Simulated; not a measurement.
# The MXene Ta3N2: bands and core levels, part 3 of 5

Wanted: the XPS lines and the band structure of the MXene Ta3N2.

DFT, PBE, plane-wave PAW, default files, scalar-relativistic (the session's first sound run).

So far, work function, upper face (eV): step 2 (relaxing the atoms) 4.89; step 3 (bands by layer) 4.94.

**4. With spin–orbit coupling**

This step: DFT, PBE, plane-wave PAW, default files, with spin-orbit coupling.

Spin–orbit coupling splits and shifts levels of heavy atoms, so the bands are solved again with spinors.

input.yaml

```yaml
crystal:
  lattice:
    - [3.0558243745, 0.0, 0.0]
    - [-1.5279121873, 2.6464215378, 0.0]
    - [0.0, 0.0, 19.8]
  atoms:
    - { symbol: Ta, position: [0.3333333333, 0.6666666667, 0.6284213286], spin: 0.6, spin_axis: [0, 0, 1] }
    - { symbol: "N", position: [0.0, 0.0, 0.5654276042] }
    - { symbol: Ta, position: [0.6666666667, 0.3333333333, 0.5], spin: 0.6, spin_axis: [0, 0, 1] }
    - { symbol: "N", position: [0.3333333333, 0.6666666667, 0.4345723958] }
    - { symbol: Ta, position: [0.0, 0.0, 0.3715786714], spin: 0.6, spin_axis: [0, 0, 1] }
magnetization:
  noncollinear: true
  spin_orbit: true
kpoints:
  mp_grid: { grid: [18, 18, 1] }
  band_path:
    path:
      - [0.3333333333333, 0.3333333333333, 0.0]
      - [0.0, 0.0, 0.0]
      - [0.5, 0.0, 0.0]
      - [0.3333333333333, 0.3333333333333, 0.0]
    npoints: 20
scf:
  occupations: { method: fermi_dirac, width: 0.05 }
  n_extra_bands: 16
hamiltonian:
  xc: pbe
  pseudopotentials: { kind: paw_fr }
output:
  forces: true
  write_potential: true
  volumetric_format: []
  fatbands: true
```

On the command line:

```bash
$ dft run input.yaml --threads 4 --pin off --max-ram 12288MiB --backend cpu --events-out ev --progress --plain --runs-dir out
```

Numbers of over 12 decimals in the logs are rounded to 6 here.

Log:

```text
[...]
Crystal: 5 atoms, lattice volume = 160.123 Å³
Basis set: ecut = 420 eV, 3127 PW (Γ), exchange–correlation on 48×48×270 points (8 copies of the dense FFT grid, shifted against one another)
Bands: 65, of which v1, the nominal top of the filled ones, is band 49 counted from 1 (48 counted from 0)
Symmetry: 6 space group operations + 6 with time reversal
[...]
k-points: 37 of 324 (time reversal used)
Projection manifold: j_resolved (fully-relativistic pseudo-atomic orbitals)
[...]
Starting moments: Σ|m| = 1.8 μB on 3 of 5 sites
[...]
SCF iter   1: F=—  HF=-30637.134218 eV  |F-HF|=—  |Δ(HF+E_count)|=         —  Δρ=8.37e-2  dr2=1.75e1  dr2_m=3.08e-1  ethr=3.10e-3  |M|=3.94e-1 ∫|m|=4.04e-1 μB  |m|>n=1.4e-1 m-floor=1.4e-1 τ_xc=9.6e-16 mc-row=1.4e-1  β_m=0.30  ⟨swp⟩=9.1  Hψ=13840  notcnv=0  defer=41
[...]
SCF iter   7: F=—  HF=-30633.405005 eV  |F-HF|=—  |Δ(HF+E_count)|=   3.07e-3  Δρ=4.45e-3  dr2=4.50e-4  dr2_m=7.27e-3  ethr=8.67e-6  |M|=6.79e-2 ∫|m|=8.18e-2 μB  |m|>n=3.4e-2 m-floor=3.5e-2 τ_xc=1.7e-4 mc-row=3.5e-2 uncertified=6564  β_m=0.30  ⟨swp⟩=3.4  Hψ=4892  notcnv=0  defer=161
[...]
spin-set hold released at iteration 7 (site moments contracting): the magnetisation degrees of freedom join the quasi-Newton model from the next iteration; the mixer history was flushed
SCF iter   8: F=—  HF=-30633.406642 eV  |F-HF|=—  |Δ(HF+E_count)|=   1.64e-3  Δρ=3.29e-3  dr2=1.14e-4  dr2_m=3.97e-3  ethr=9.19e-7  |M|=5.35e-2 ∫|m|=6.51e-2 μB  |m|>n=2.6e-2 m-floor=2.6e-2 τ_xc=1.3e-4 mc-row=2.6e-2 uncertified=5982  β_m=0.65  ⟨swp⟩=2.1  Hψ=3392  notcnv=0  defer=161
[...]
SCF iter  18: F=-30633.409163 eV  HF=-30633.409163 eV  |F-HF|=5.35e-10  |Δ(HF+E_count)|=  3.17e-10  Δρ=3.78e-7  dr2=5.89e-10  dr2_m=5.22e-12  ethr=1.00e-12  |M|=3.34e-6 ∫|m|=5.68e-6 μB  |m|>n=0.0e0 m-floor=0.0e0 τ_xc=3.1e-12 mc-row=0.0e0  ⟨swp⟩=9.3  Hψ=13539  notcnv=0
[...]
SCF 1 converged in 18 iterations: F = -30633.409163 eV  dr2 = 5.89e-10
[...]
SCF converged after 18 iterations
Magnetization: |M| = 0.0000 μB,  M = (+0.0000, -0.0000, +0.0000) μB
Absolute magnetization: 0.0000 μB (∫|m|, with the PAW one-centre terms)
  site 0: m = (+0.0000, +0.0000, +0.0000) μB, |m| = 0.0000 μB  (R = 0.89 Å)
  site 1: m = (+0.0000, +0.0000, +0.0000) μB, |m| = 0.0000 μB  (R = 0.89 Å)
  site 2: m = (+0.0000, +0.0000, -0.0000) μB, |m| = 0.0000 μB  (R = 0.90 Å)
  site 3: m = (+0.0000, +0.0000, +0.0000) μB, |m| = 0.0000 μB  (R = 0.89 Å)
  site 4: m = (+0.0000, +0.0000, +0.0000) μB, |m| = 0.0000 μB  (R = 0.89 Å)
Free energy (F): -30633.409163 eV
[...]
Internal energy: -30633.390123 eV  (E = F + TS)
E sigma→0 (E₀):  -30633.399643 eV
Entropy (-TS):   -0.019040 eV (-3.808 meV/atom)
Fermi energy:    4.965466 eV
[...]
--- Forces (eV/Å), atoms counted from 1 ---
  atom   1  Ta     0.00000000    -0.00000000    -0.02354089
  atom   2  N      0.00000000    -0.00000000    -0.00141531
  atom   3  Ta     0.00000000    -0.00000000     0.00000000
  atom   4  N      0.00000000     0.00000000     0.00141531
  atom   5  Ta    -0.00000000     0.00000000     0.02354089
  max |Σ_I F_I| component: 1.85e-17 eV/Å
--- Band table (eV; the first three rows and the last of 37) ---
  k-point 0: bands = [... 45 lower, 3.5556, 3.5793, 3.5793, 3.7765, 3.7765, 4.5835, 4.5835, 5.6033, ... 12 higher]
  k-point 1: bands = [... 45 lower, 3.4803, 3.6584, 3.6584, 3.8155, 3.8155, 4.7114, 4.7114, 5.2687, ... 12 higher]
  k-point 2: bands = [... 45 lower, 3.3219, 3.9050, 3.9050, 4.1064, 4.1064, 4.7096, 4.7096, 5.1747, ... 12 higher]
  k-point 36: bands = [... 45 lower, 3.8726, 4.1094, 4.1094, 5.3563, 5.3563, 5.5567, 5.5567, 5.8900, ... 12 higher]
```

The job ended after 86 s (4 threads of Intel Xeon Platinum 8488C (Sapphire Rapids), shared host; peak memory 1.5 GiB; 5.6 min of CPU time).

Numbers from this step:

```
free energy               : -30633.4092 eV
energy at zero smearing   : -30633.3996 eV
smearing term TS          : 0.01904 eV
Fermi energy              : 4.965 eV
symmetry operations       : 6
work function, upper face : 4.935 eV
work function, lower face : 4.935 eV
```

The electronic bands at the labelled points (eV, zero at the Fermi level; # counts the bands kept):

```tsv
point	#7	#8	#9	#10	#11	#12	#13	#14
K	-0.86	-0.86	0.39	0.39	0.59	0.59	0.93	0.93
halfway	-0.94	-0.94	-0.16	-0.16	0.08	0.08	1.21	1.21
Γ	-1.39	-1.39	-1.19	-1.19	-0.38	-0.38	0.64	0.64
halfway	-1.02	-1.02	0.12	0.12	0.24	0.24	0.43	0.43
M	-0.22	-0.22	0.60	0.60	1.75	1.75	1.89	1.89
halfway	-0.44	-0.44	0.66	0.66	0.99	0.99	1.71	1.71
K	-0.86	-0.86	0.39	0.39	0.59	0.59	0.93	0.93
```

Of the projections kept (layer 1, layer 2, layer 3, remaining atoms, not projected, inner group), the largest for each band there; the rest of the weight can lie on other orbitals:

```tsv
point	#7	#8	#9	#10	#11	#12	#13	#14
K	remaining atoms 0.73	layer 1 0.73	layer 3 0.37	layer 3 0.37	layer 3 0.32	layer 3 0.32	layer 3 0.49	layer 3 0.49
Γ	layer 1 0.34	layer 1 0.34	layer 3 0.55	layer 3 0.55	layer 1 0.33	layer 1 0.33	layer 1 0.45	layer 1 0.45
M	layer 1 0.33	layer 1 0.33	layer 3 0.27	layer 3 0.27	layer 1 0.39	layer 1 0.39	layer 1 0.42	layer 1 0.42
K	remaining atoms 0.73	layer 1 0.73	layer 3 0.37	layer 3 0.37	layer 3 0.32	layer 3 0.32	layer 3 0.49	layer 3 0.49
```

The two runs compared:

```tsv
quantity	this run	base run	difference
work function, upper face (eV)	4.9354	4.9372	-0.00180
work function, lower face (eV)	4.9354	4.9372	-0.00180
```

The starting moments have collapsed: the run ends non-magnetic.

**5. With PBEsol**

This step: DFT, PBEsol, plane-wave PAW, default files, scalar-relativistic.

The run is repeated with PBEsol on the same cell, to see how much the levels hang on the functional.

input.yaml

```yaml
crystal:
  lattice:
    - [3.0558243745, 0.0, 0.0]
    - [-1.5279121873, 2.6464215378, 0.0]
    - [0.0, 0.0, 19.8]
  atoms:
    - { symbol: Ta, position: [0.3333333333, 0.6666666667, 0.6284213286], spin: 0.6 }
    - { symbol: "N", position: [0.0, 0.0, 0.5654276042] }
    - { symbol: Ta, position: [0.6666666667, 0.3333333333, 0.5], spin: 0.6 }
    - { symbol: "N", position: [0.3333333333, 0.6666666667, 0.4345723958] }
    - { symbol: Ta, position: [0.0, 0.0, 0.3715786714], spin: 0.6 }
magnetization:
  spin_polarized: true
kpoints:
  mp_grid: { grid: [18, 18, 1] }
scf:
  occupations: { method: fermi_dirac, width: 0.05 }
  n_extra_bands: 8
hamiltonian:
  xc: pbesol
  pseudopotentials: { kind: paw }
output:
  forces: true
  write_potential: true
  volumetric_format: []
  eigenstates:
    kpoints:
      - [0.33333333, 0.33333333, 0.0]
      - [0.31666667, 0.31666667, 0.0]
      - [0.3, 0.3, 0.0]
      - [0.28333333, 0.28333333, 0.0]
      - [0.26666667, 0.26666667, 0.0]
      - [0.25, 0.25, 0.0]
      # [... 40 more points ...]
      - [0.36666667, 0.26666667, 0.0]
      - [0.35, 0.3, 0.0]
    e_range: [-8.0, 4.0]
    unfold:
      supercell_matrix: [[1, 0, 0], [0, 1, 0], [0, 0, 1]]
      layers:
        axis: 3
        edges: [0.169559, 0.418823, 0.452755, 0.547245, 0.581176, 0.830441]
```

Log:

```text
[...]
Crystal: 5 atoms, lattice volume = 160.123 Å³
Basis set: ecut = 420 eV, 3127 PW (Γ), exchange–correlation on 48×48×270 points (8 copies of the dense FFT grid, shifted against one another)
Bands: 33, of which v1, the nominal top of the filled ones, is band 25 counted from 1 (24 counted from 0)
Symmetry: 12 space group operations
[...]
k-points: 37 of 324
[...]
Starting moments: Σ|m| = 1.8 μB on 3 of 5 sites
[...]
SCF iter   1: F=—  HF=-30181.890094 eV  |F-HF|=—  |Δ(HF+E_count)|=         —  Δρ=4.24e-2 (↑4.24e-2 ↓3.76e-2)  dr2=1.55e1  dr2_m=1.37e-1  M=0.269 μB ∫|m|=0.298 μB  β_m=0.30  ethr=3.10e-3  ⟨swp⟩=8.4  Hψ=12841  notcnv=0
[...]
SCF iter  11: F=-30177.989519 eV  HF=-30177.989519 eV  |F-HF|=2.91e-11  |Δ(HF+E_count)|=   2.51e-9  Δρ=1.40e-7 (↑1.40e-7 ↓1.16e-7)  dr2=1.67e-10  dr2_m=1.34e-11  M=0.000 μB ∫|m|=0.000 μB  ethr=1.17e-12  ⟨swp⟩=15.2  Hψ=18669  notcnv=0
SCF 1 converged in 11 iterations: F = -30177.989519 eV  dr2 = 1.67e-10
[...]
SCF converged after 11 iterations
Magnetization: 0.0000 μB (24.5000 up, 24.5000 down)
Absolute magnetization: 0.0000 μB (∫|ρ↑−ρ↓|, with the PAW one-centre terms)
[...]
Per-site moments (μB) at R_I (Å): [(2.6791556551687595e-7, 0.891266), (6.418454788173914e-7, 0.891266), (7.916459036872934e-8, 0.902887), (6.418454786386377e-7, 0.891266), (2.6791556534170636e-7, 0.891266)]
Free energy (F): -30177.989519 eV
[...]
Internal energy: -30177.969957 eV  (E = F + TS)
E sigma→0 (E₀):  -30177.979738 eV
Entropy (-TS):   -0.019561 eV (-3.912 meV/atom)
Fermi energy:    4.846049 eV
[...]
--- Forces (eV/Å), atoms counted from 1 ---
  atom   1  Ta     0.00000000     0.00000000    -0.59791638
  atom   2  N      0.00000000    -0.00000000     0.06993121
  atom   3  Ta    -0.00000000     0.00000000     0.00000000
  atom   4  N      0.00000000     0.00000000    -0.06993121
  atom   5  Ta    -0.00000000    -0.00000000     0.59791638
  max |Σ_I F_I| component: 9.25e-18 eV/Å
--- Band table (eV; the first three rows and the last of 74) ---
  k-point 0 ↑: bands = [... 21 lower, 3.4266, 3.4266, 3.4750, 3.4954, 4.4833, 5.4698, 5.4698, 5.5923, ... 4 higher]
  k-point 1 ↑: bands = [... 21 lower, 3.1664, 3.3827, 3.5132, 3.6339, 4.5994, 5.1408, 5.3523, 5.7749, ... 4 higher]
  k-point 2 ↑: bands = [... 21 lower, 2.6837, 3.2143, 3.7696, 3.9561, 4.5887, 5.0529, 5.3819, 5.9829, ... 4 higher]
  k-point 36 ↓: bands = [... 21 lower, 3.7546, 3.8442, 3.8442, 5.3378, 5.3378, 5.7939, 6.9856, 6.9856, ... 4 higher]
```

Wall time 9.6 s (4 threads); peak memory 0.79 GiB; 37 s of CPU time.

This step gave:

* free energy: -30177.9895 eV
* energy at zero smearing: -30177.9797 eV
* smearing term TS: 0.01956 eV
* Fermi energy: 4.846 eV
* symmetry operations: 12
* work function, upper face: 5.029 eV
* work function, lower face: 5.029 eV

A(k,E), total, spin up over k along the path and E. Zero: Fermi level.

Ten even steps from '_' (0.08 eV⁻¹) to '@' (4.45 eV⁻¹), each cell a mean:
```
--==++----====**%%%%##**++**##**====########****++==**++==--
..----::::--**++==**##==::==##**++##%%**##++--::----::--::..
==----==++----++::--++%%%%%%++++**==--++==::....::--========
**++==------..--++++==##@@##++++++==##++--------------==++**
::....::--======++++++==::--++----++==......::----::......::
............--==--==----------==**--..__..==++====++++==::..
**====--::----::::--==::::::==**++--::::==--..__....::==****
##**======--::--++++**%%@@@@**--..::==##==::........::--==**
::====::..::----::--==++++++++----====::::::::::::::....::::
__..--++--::----::::--......------::..__________________::__
______..----::::====--::::::----..____________________..____
__________..::::........::::....::..________________....____
__________________________________::..______________::______
____________________________________::::__________..________
______________________________________..::::....::..________
________________________....______________..::::..__________
__________________..::==++==--::....____........____________
____________..::------::..::--::----------------::__________
__......::----====++--..__..::==------::....::::--==::....__
++++++++====++====------::----====----====----::--========++
++++++****==::::------++##++----====--==++++========**##**++
::--++====------::::--::::::--::..::----::--++****++====--::
```
Columns: k along the path (Å⁻¹) from 0 to 3.24; rows upwards: E (eV) from -7.7 to 2.03.

Peaks of A(k,E) at the labelled points: for each region the eleven nearest the zero at most, each over 6 % of that point's highest, less those above the energy where the solved bands run out; weight and spread sum the levels within three half widths or 0.3 eV, so near peaks share levels. Peaks of the spectral function, the first 40 of 56 rows:

```tsv
point	weight on	E (eV)	A (1/eV)	weight near the peak	rms spread of levels (eV)
K	total	-6.86	9.102	6	0.057
K	total	-1.04	10.06	8	0.165
K	total	0.5	7.233	6	0.215
K	total	0.92	4.637	6	0.215
K	top	-6.86	1.784	1.183	0.055
K	top	-1.04	4.123	3.299	0.163
K	top	0.5	1.629	1.233	0.206
K	top	0.92	0.937	1.233	0.206
K	middle	-6.84	2.907	1.839	0.039
K	middle	-1	1.155	0.838	0.17
K	middle	0.5	2.632	2.461	0.224
K	middle	0.92	2.041	2.461	0.224
Γ	total	-7.08	9.652	6	0.002
Γ	total	-5.34	6.565	4	0
Γ	total	-2.86	3.554	2	0
Γ	total	-1.38	12.79	8	0.03
Γ	total	-0.36	4.272	2	0
Γ	total	0.72	14.23	10	0.081
Γ	total	1.98	6.837	4	0
Γ	top	-7.08	1.575	0.974	0.002
Γ	top	-5.34	1.177	0.712	0
Γ	top	-2.86	1.076	0.614	0
Γ	top	-1.38	3.544	2.196	0.027
Γ	top	-0.36	1.267	0.588	0
Γ	top	0.74	4.849	3.332	0.074
Γ	top	1.98	2.264	1.326	0
Γ	middle	-7.08	3.018	1.888	0.002
Γ	middle	-5.34	0.707	0.406	0
Γ	middle	-2.86	0.993	0.558	0
Γ	middle	-1.42	4.221	2.633	0.021
Γ	middle	-0.36	0.933	0.403	0
Γ	middle	0.64	3.1	2.096	0.082
Γ	middle	1.98	1.68	0.994	0
M	total	-7.2	4.802	6	0.203
M	total	-6.44	3.869	2	0
M	total	-5.68	3.695	2	0
M	total	-4.8	3.48	2	0
M	total	-1.64	3.409	2	0
M	total	-0.16	6.683	4	0.023
M	total	0.6	3.925	2	0
```

From the Fermi level. The planar mean, electrostatic potential by z:

z (Å), planar mean, electrostatic potential (eV) and a bar from the least value:
```
      0.0        5.0 ##############################
      0.5        5.0 ##############################
      1.0        5.0 ##############################
      1.5        5.0 ##############################
      2.0        5.0 ##############################
      2.5        5.0 ##############################
      3.0        5.0 ##############################
      3.5        5.0 ##############################
      4.0        5.0 ##############################
      4.5        5.0 ##############################
      5.0        4.8 ##############################
      5.5        4.2 #############################
      6.0        2.2 ###########################
      6.5       -3.8 ####################
      7.0      -15.0 #######
      7.5      -19.0 ##
      8.0      -11.6 ###########
      8.5      -11.3 ###########
      9.0      -10.5 ############
      9.5      -16.3 #####
     10.0      -20.8 
     10.5      -12.5 ##########
     11.0      -11.0 ###########
     11.5      -10.8 ############
     12.0      -14.4 #######
     12.5      -19.4 ##
     13.0      -10.3 ############
     13.5       -0.6 ########################
     14.0        3.2 ############################
     14.5        4.5 #############################
     15.0        4.9 ##############################
     15.5        5.0 ##############################
     16.0        5.0 ##############################
     16.5        5.0 ##############################
     17.0        5.0 ##############################
     17.5        5.0 ##############################
     18.0        5.0 ##############################
     18.5        5.0 ##############################
     19.0        5.0 ##############################
     19.5        5.0 ##############################
```

Levels are drawn here with a half width of 0.2 eV, so heights of A(k,E) don't compare between steps with other widths.

Side by side:

```tsv
quantity	this run	base run	difference
work function, upper face (eV)	5.0291	4.9372	0.0919
work function, lower face (eV)	5.0291	4.9372	0.0919
```

One result that differs is the work function, upper face, 5.03 eV against 4.94 eV.

No moment survives the cycle: this start ends non-magnetic.

(Continued in part 4 of 5.)

[Logs are printed without paths, hosts, clocks, repeated set-up lines and the standing remarks that a program may print on its own settings, such as how far it seeks lower states.]

[Hosts, paths, dates, database ids (printed as entryN), source tags and the programs' standing remarks are cut or masked in the printed files.]

[Maps of the electrostatic potential energy from the program leave out the sawtooth potential of an applied field or a dipole correction, so their vacuum need not be flat; work functions include it.]
